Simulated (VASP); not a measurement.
Here is a VASP 6.6.1 calculation.

INCAR

```
SYSTEM = SrTe
PREC = Accurate ; ENCUT = 520
EDIFF = 1E-7 ; ISMEAR = -1
SIGMA = 0.02 ; LREAL = .False.
LASPH = .True. ; NELM = 100
ALGO = Normal ; ISIF = 2
LWAVE = .False. ; LCHARG = .False.
GGA = PE ; NBANDS = 24
```

Contents of KPOINTS:

```
regular mesh
0
Gamma
  6 6 4
  0 0 0
```

The input POSCAR:

```
SrTe
1.0
    5.7524495847      0.0000000000      0.0000000000
   -2.8762247924      4.9817674744      0.0000000000
    0.0000000000      0.0000000000      6.6235482302
Sr Te
2 2
Direct
    0.3333333333      0.6666666667      0.2500000000
    0.6666666667      0.3333333333      0.7500000000
    0.6666666667      0.3333333333      0.2500000000
    0.3333333333      0.6666666667      0.7500000000
```

Potentials or basis: VASP PAW PBE potentials, release 64 (Sr_sv, Te).

Launch:

```bash
$ cat potpaw_PBE.64/Sr_sv/POTCAR potpaw_PBE.64/Te/POTCAR > POTCAR
$ mpirun -np 1 vasp_std > vasp.out
```

Predict the pressure.

-0.3 GPa.

Estimate the band gap on the k mesh.

2.18 eV, indirect (least direct gap 2.22 eV).

Stress tensor (GPa, compression positive):
```
-0.50  0.00  0.00
 0.00 -0.50  0.00
 0.00  0.00  0.21
```

Caveat: spin-orbit coupling is left out, which moves the levels of the heavy elements. A k mesh can miss the band edges.

Time and hardware: the PBE single point behind this (4 atoms in its input) took 4.2 min of wall time on one MPI rank of AMD EPYC 7R43 (Zen 3). The host was shared with other jobs.
